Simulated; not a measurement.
# Yb3SnO with scf.convergence.dr2_threshold changed

Level of theory: PBEsol, no spin polarisation, scalar-relativistic; plane waves to 420 eV (PAW set soft_2), k-mesh 8×8×8. These are the settings of the reference run.

Cell:

```
CELL_PARAMETERS angstrom
4.70522 0.00000 0.00000
0.00000 4.70522 0.00000
0.00000 0.00000 4.70522
ATOMIC_POSITIONS crystal
Yb 0.00000 0.50000 0.50000
Yb 0.50000 0.00000 0.50000
Yb 0.50000 0.50000 0.00000
Sn 0.00000 0.00000 0.00000
O 0.50000 0.50000 0.50000
```

The reference run of this cell is solved again as a single point with these keys changed:

| key | reference run | changed run |
| --- | --- | --- |
| scf.convergence.dr2_threshold | not typed | 1e-11 |

How far do the results move?



```
                                    quantity  reference run  changed run
energy, changed less reference (meV an atom)              0          0.0
                              pressure (GPa)            0.0          0.0
                        largest force (eV/Å)           0.00         0.00
                        gap on the mesh (eV)           0.00         0.00
```

The results hardly move, so this setting matters little here, or the typed value is the one that the program takes anyway. It took 13 iterations from the trained starting density.

Caveats: the reference run: 4f shell without a U, which puts 4f levels too near the Fermi level; a single point, atoms not relaxed again.

Cost: of two timed runs behind this (inputs of 5 atoms), the shorter took 1.3 s of wall time and the longer 2.2 s, on 8 threads of Intel Xeon 6975P-C (Granite Rapids). Among them: PBEsol cell relaxation, 2.2 s. Launch command: `dft run input.yaml --threads 8 --pin off --max-ram 14336MiB --backend cpu --events-out ev --progress --plain --runs-dir out`. The hosts were shared, so the times are rough. The program was a development build.
